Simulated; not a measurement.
CsCl in the CsCl-type structure, relaxed with r2SCAN. Space group Pm-3m (No. 221), cubic; a = 4.141 Å in the conventional setting, 35.50 Å³ an atom. Cs has 8 Cl at 3.59 Å; Cl has 8 Cs at 3.59 Å.

The axes x, y and z are those of this cell:
```
CELL_PARAMETERS angstrom
4.14068 0.00000 0.00000
0.00000 4.14068 0.00000
0.00000 0.00000 4.14068
ATOMIC_POSITIONS crystal
Cs 0.00000 0.00000 0.00000
Cl 0.50000 0.50000 0.50000
```

Unstrained: PBE gives a direct gap of 5.214 eV at Γ. With r2SCAN the gap is 5.913 eV and direct, at Γ. With HSE06 the gap is 6.527 eV and direct, at Γ. Meshes: PBE 6×6×6, r2SCAN 6×6×6, HSE06 4×4×4. Strains are changes of length per length, and xy shears are angles. After each strain the atoms were relaxed again with r2SCAN in this cell and within any symmetry left, so distortions that break it or need a larger cell weren't tested; points keep the names that they have in the unstrained zone. No spin polarisation and no zero-point or thermal motion.

Question: Apply uniaxial +3.89 % along z, other directions held. How far does the gap move, against the unstrained cell?

Answer: PBE: the gap goes from 5.214 to 4.980 eV (-0.233 eV); with r2SCAN the top three valence levels at Γ, degenerate before, become 2+1 from the top over 110 meV. r2SCAN: the gap goes from 5.913 to 5.721 eV (-0.192 eV). HSE06: the gap goes from 6.527 to 6.278 eV (-0.249 eV). The r2SCAN energy rises by 5.9 meV an atom.

Question: Apply uniaxial -3.11 % along x, other directions held. How far does the gap move, against the unstrained cell?

Answer: PBE: the gap goes from 5.214 to 5.246 eV (+0.033 eV); with r2SCAN the top three valence levels at Γ, degenerate before, become 1+2 from the top over 102 meV. r2SCAN: the gap goes from 5.913 to 5.769 eV (-0.145 eV). HSE06: the gap goes from 6.527 to 6.552 eV (+0.025 eV). The r2SCAN energy rises by 4.1 meV an atom.

Question: Estimate what xy shear, engineering strain (angle) -5.78 % does to the gap.

Answer: PBE: the gap goes from 5.214 to 5.192 eV (-0.021 eV); with r2SCAN the top three valence levels at Γ, degenerate before, become 1+1+1 from the top over 45 meV. r2SCAN: the gap goes from 5.913 to 5.889 eV (-0.024 eV). HSE06: the gap goes from 6.527 to 6.503 eV (-0.024 eV). The r2SCAN energy rises by 3.4 meV an atom.

The runs are scalar-relativistic, without spin-orbit coupling.

The meshes of the hybrids are coarse, so their gaps aren't converged to the digits shown.

The splittings at Γ are without spin-orbit coupling, which regroups them where it is of like size.

Wall times with 2 atoms in the input: PBE band structure, 1.2 s on 2 threads; PBE single point (3 runs), 1.4 to 1.6 s each on 4 threads; PBE relaxation, 2.1 s on 2 threads; r2SCAN single point (4 runs), 2 to 4.4 s each on 2 to 4 threads; r2SCAN relaxation, 6.2 s on 2 threads; HSE06 single point (4 runs), 20 to 27 s each on 2 to 4 threads. They ran on Arm Neoverse N1 or Arm Neoverse V2. Launch command of the longest: `dft run input.yaml --threads 4 --pin off --max-ram 3686MiB --backend cpu --events-out ev --progress --plain --runs-dir out`. This isn't a like-for-like benchmark. The hosts were shared with other jobs. The program was a development build.
